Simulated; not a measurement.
The calculation used DFT PBE, scalar-relativistic, plane waves, PAW, and for the lanthanide a 4f-in-core norm-conserving potential. All cells share a 630 eV cutoff and Γ-centred k meshes spaced about 0.3 Å⁻¹ or finer (0.25 for metals, 2π included). No spin polarisation.

These are static total energies at zero pressure.

Compare these two cells of DyAgH2, each relaxed at this level.

1.

```yaml
crystal:
  lattice:
    - [4.93633, 0.00000, 0.00000]
    - [0.00000, 3.56592, 0.00000]
    - [0.00000, 0.00000, 5.81665]
  atoms:
    - { symbol: Dy, position: [0.25000, 0.50000, 0.80484] }
    - { symbol: Dy, position: [0.75000, 0.50000, 0.19516] }
    - { symbol: Ag, position: [0.25000, 0.00000, 0.38401] }
    - { symbol: Ag, position: [0.75000, 0.00000, 0.61599] }
    - { symbol: H, position: [0.50000, 0.00000, 0.00000] }
    - { symbol: H, position: [0.00000, 0.00000, 0.00000] }
    - { symbol: H, position: [0.25000, 0.50000, 0.18213] }
    - { symbol: H, position: [0.75000, 0.50000, 0.81787] }
```

2.

```yaml
crystal:
  lattice:
    - [3.94466, 0.00000, 0.00000]
    - [0.00000, 3.94466, 0.00000]
    - [0.00000, 0.00000, 3.23409]
  atoms:
    - { symbol: Dy, position: [0.00000, 0.00000, 0.00000] }
    - { symbol: Ag, position: [0.50000, 0.50000, 0.50000] }
    - { symbol: H, position: [0.00000, 0.50000, 0.50000] }
    - { symbol: H, position: [0.50000, 0.00000, 0.50000] }
```

Question: Which is lower in energy, and by how much?

Answer: Cell 1 is lower, by 69 meV/atom. Cell 1 has space group Pmma (No. 51), 12.8 Å³/atom and no gap on its mesh; cell 2 has space group P4/mmm (No. 123), 12.6 Å³/atom and no gap. Counting H atoms around Ag and Dy (those within 1.25 times the shortest such distance or 1.15 times the sum of covalent radii, 1.27 where that leaves under three; a plus sign parts nearer from farther groups), cell 1 has Dy 1+6, Ag 2+2 and cell 2 has Dy 8, Ag 4. In cell 1, around Dy lie 1 H at 2.19 Å, 6 H at 2.45–2.47 Å, 2 Ag at 3.03 Å and 4 Ag at 3.24 Å; around Ag lie 2 H at 2.13 Å, 2 H at 2.55 Å, 2 Ag at 2.81 Å, 2 Dy at 3.03 Å and 4 Dy at 3.24 Å; around H on a site of symmetry 2/m lie 6 H at 2.41–2.47 Å, 4 Dy at 2.45 Å and 2 Ag at 2.55 Å; 1 more site not described. In cell 2, Dy is surrounded by 8 H at 2.55 Å, 8 Ag at 3.22 Å and 2 Dy at 3.23 Å; around Ag lie 4 H at 1.97 Å, 8 Dy at 3.22 Å and 2 Ag at 3.23 Å; around H lie 2 Ag at 1.97 Å and 4 Dy at 2.55 Å. Both come from trial cells of a structure search, whose lowest cell (I4_1/amd, 13.1 Å³/atom) lies 48 meV/atom below the lower of the two.

With hydrogen, zero-point motion can shift such differences by 10 meV/atom or more. With atoms moved at random, cell 1 came back. Cell 2 had no clear such test and can be a saddle point. Some candidate types were left out of the draw beforehand, so a known form may be missing.

The lanthanide is trivalent by construction, without f bands, f moments or other valences.

Timing: 3 of the runs behind this (PBE cell relaxation; inputs of 4 to 8 atoms) took 58 s to 3.2 min of wall time each, on one thread of Arm Neoverse V2. Launch command: `dft run input.yaml --threads 1 --pin off --max-ram 2816MiB --backend cpu --events-out ev --progress --plain --runs-dir out`. The hosts were shared, so the times are rough. The program was a development build.
